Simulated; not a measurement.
Level of theory: DFT PBE, scalar-relativistic, plane waves, PAW. All cells share a 420 eV cutoff and Γ-centred k meshes spaced at most about 0.3 Å⁻¹ (about 0.25 or finer for metals, 2π included). No spin polarisation.

Temperature and zero-point effects are left out.

**Question.** Which of these relaxed structures of SnPb2O3 is the lowest in energy?
A.

```
Sn Pb O
1.0
     3.74634    0.00000    0.00000
     0.00000    3.74634    0.00000
     0.00000    0.00000    9.62309
Sn Pb O
1 2 3
Direct
  0.00000 0.00000 0.48387
  0.50000 0.50000 0.87833
  0.00000 0.00000 0.14888
  0.50000 0.00000 0.01586
  0.00000 0.50000 0.01586
  0.50000 0.50000 0.45720
```

B.

```
Sn Pb O
1.0
     3.46709    0.00000    0.00000
     0.00000    3.46709    0.00000
     0.00000    0.00000    9.77024
Sn Pb O
1 2 3
Cartesian
  0.0000 0.0000 0.0000
  0.0000 1.7335 6.3098
  1.7335 0.0000 3.4605
  0.0000 1.7335 4.0330
  1.7335 0.0000 5.7372
  1.7335 1.7335 0.0000
```

C.

```
Sn Pb O
1.0
     6.36915    0.00000    0.00000
    -3.18457    5.51584    0.00000
     0.00000    0.00000    3.24565
Sn Pb O
1 2 3
Direct
  0.00000 0.00000 0.00000
  0.66667 0.33333 0.00000
  0.33333 0.66667 0.00000
  0.50000 0.00000 0.50000
  0.00000 0.50000 0.50000
  0.50000 0.50000 0.50000
```

**Answer.** B. The next of these, A, lies 109 meV/atom higher. Forms: B P-4m2; A P4mm; C P6/mmm. Counting O atoms around Pb and Sn (those within 1.25 times the shortest such distance or 1.15 times the sum of covalent radii, 1.27 where that leaves under three; a plus sign parts nearer from farther groups; the shortest distance is added where it exceeds 1.18 times the sum of covalent radii): B has Sn 4 from 2.5 Å, Pb 1+4; A has Sn 4 from 2.7 Å, Pb 4; C has Sn 12 from 3.6 Å, Pb 6. All come from invented guesses. The lowest form computed isn't among them: it has space group P4mm (No. 99), 21.3 Å³/atom and lies 268 meV/atom below the best shown.

No dispersion correction is applied, so the spacing and binding between layers, chains or molecules are poorly described (P-4m2, P4mm), and this can change margins and order among such cells. Spin–orbit coupling, which can matter for Pb, is left out. Cells relaxed within their symmetry can be saddle points. Some structure types and database cells were kept out of the candidates from the start, so a known form may be missing.
